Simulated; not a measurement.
Input deck for the program, then the block of the output on the nuclei.

The cell is a diffraction structure from the COD, relaxed with PBE at fixed cell and then changed (z compressed by 3 %, ions relaxed).

```yaml
crystal:
  lattice:
    - [4.738, 0.0, 0.0]
    - [0.0, 4.738, 0.0]
    - [0.0, 0.0, 3.090905]
  atoms:
    - { symbol: Sn, position: [0.0, 0.0, 0.0] }
    - { symbol: Sn, position: [0.5, 0.5, 0.5] }
    - { symbol: O, position: [0.3053957314, 0.3053957314, 0.0] }
    - { symbol: O, position: [0.1946042686, 0.8053957314, 0.5] }
    - { symbol: O, position: [0.6946042686, 0.6946042686, 0.0] }
    - { symbol: O, position: [0.8053957314, 0.1946042686, 0.5] }
kpoints:
  mp_grid: { grid: [7, 7, 9] }
scf:
  occupations: { method: fermi_dirac, width: 0.02 }
hamiltonian:
  xc: pbe
  pseudopotentials: { kind: paw }
output:
  forces: true
  stress: true
  populations: true
  efg:
    quadrupole_moments_barn: { Sn: -0.132, O: -0.02558 }
    contact_densities: true
relax:
  f_tol: 0.02
  max_steps: 60
```

The quadrupole moment typed for Sn is that of the 23.9 keV Mössbauer state of ¹¹⁹Sn; the ground state has I = 1/2 and no quadrupole moment.

```sh
dft run input.yaml --threads 1 --pin off --max-ram 3072MiB --backend cpu --events-out ev --progress --plain --runs-dir out
```

The run relaxes the ions first, and the block belongs to the relaxed positions.

Of the output, the block on the nuclei alone is shown; the set-up, the SCF iterations, energies, forces and stress are cut. One atom of each set with nearly equal values is shown.

```
--- PAW observables at the nuclei: V_zz in 10²¹ V/m², potentials from the cell's mean, atoms counted from 1 ---
  atom   1  Sn V_zz =    -4.528205   η = 0.5113   by run symmetry: allowed   C_q = +14.4529 MHz
            electrostatic potential = -8175.347260 V   contact ρ = 1236231.053426 e/Å³
  atom   3  O  V_zz =   -10.280729   η = 0.2167   by run symmetry: allowed   C_q = +6.3589 MHz
            electrostatic potential = -627.869025 V   contact ρ = 2156.629611 e/Å³
```

The relaxation (3 steps) took 12 s of wall time (12 s of CPU time) and 0.47 GiB at its peak, on 1 thread of Intel Xeon 6975P-C (Granite Rapids) (x86_64; 16 cores open to the job, memory cap 3.0 GiB, no GPU), a shared host with a load of 2.2 a core.

Without spin–orbit coupling (the program notes it for Sn) the gradients can shift by some per cent, and by up to a factor of two, as the program warns. At this changed cell the PBE pressure is 19 GPa.
